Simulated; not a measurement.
Computed with DFT PBE, scalar-relativistic, plane waves, PAW. All cells share a 420 eV cutoff and Γ-centred k meshes spaced at most about 0.3 Å⁻¹ (about 0.25 or finer for metals, 2π included). No spin polarisation.

Each guess is relaxed in cell and atoms at zero pressure, on a coarse mesh first where it starts far from rest and then on a converged one. The steps can't lower the symmetry of the start, but it can rise. Energies are static (0 K, no zero-point motion).

Two unrelaxed guesses for TiW3N4:

A. (collinear spin from parallel moments)

```yaml
crystal:
  lattice:
    - [6.32685, 0.00000, 0.00000]
    - [-3.16343, 5.47921, 0.00000]
    - [0.00000, 0.00000, 3.09775]
  atoms:
    - { symbol: Ti, position: [0.00000, 0.00000, 0.50000] }
    - { symbol: W, position: [0.00000, 0.50000, 0.50000] }
    - { symbol: W, position: [0.50000, 0.00000, 0.50000] }
    - { symbol: W, position: [0.50000, 0.50000, 0.50000] }
    - { symbol: N, position: [0.83333, 0.66667, 0.00000] }
    - { symbol: N, position: [0.83333, 0.16667, 0.00000] }
    - { symbol: N, position: [0.33333, 0.66667, 0.00000] }
    - { symbol: N, position: [0.33333, 0.16667, 0.00000] }
```

B. (collinear spin from parallel moments)

```yaml
crystal:
  lattice:
    - [3.36100, 0.00000, 0.00000]
    - [0.00000, 3.36100, 0.00000]
    - [0.00000, 0.00000, 9.50636]
  atoms:
    - { symbol: Ti, position: [0.00000, 0.00000, 0.00000] }
    - { symbol: W, position: [0.50000, 0.50000, 0.25000] }
    - { symbol: W, position: [0.00000, 0.00000, 0.50000] }
    - { symbol: W, position: [0.50000, 0.50000, 0.75000] }
    - { symbol: N, position: [0.00000, 0.00000, 0.25000] }
    - { symbol: N, position: [0.50000, 0.50000, 0.50000] }
    - { symbol: N, position: [0.00000, 0.00000, 0.75000] }
    - { symbol: N, position: [0.50000, 0.50000, 0.00000] }
```

Question: Do they relax into the same structure? If not, which is lower?

Answer: No. A ends lower, by 0.35 eV/atom. A: P-6m2 at 13.4 Å³/atom → P-6m2 at 10.1 Å³/atom; B: P4/mmm at 13.4 Å³/atom → P4/mmm at 10.1 Å³/atom. Counting N atoms around Ti and W (those within 1.25 times the shortest such distance or 1.15 times the sum of covalent radii), the end of A and the end of B both have Ti 6, W 6. End of A. Conventional cell: a = 5.750 Å, c = 2.833 Å. Around Ti lie 6 N at 2.18 Å, 2 Ti at 2.83 Å and 6 W at 2.87 Å; around W lie 6 N at 2.18–2.19 Å, 6 W at 2.83–2.89 Å and 2 Ti at 2.87 Å; around N on a site of symmetry mm2 lie 4 W at 2.18 Å and 2 Ti at 2.18 Å; 1 more site not described. End of B. Conventional cell: a = 3.058 Å, c = 8.666 Å. Around Ti lie 6 N at 2.16–2.17 Å and 8 W at 3.00 Å; W on a site of symmetry 4mm has 6 N at 2.08–2.26 Å and 4 Ti at 3.00 Å; N on a site of symmetry 4mm has 5 W at 2.16 Å and 1 Ti at 2.17 Å; 3 more sites not described.

Ends held by symmetry can be saddle points. These runs have no spin–orbit coupling, which can matter for W.
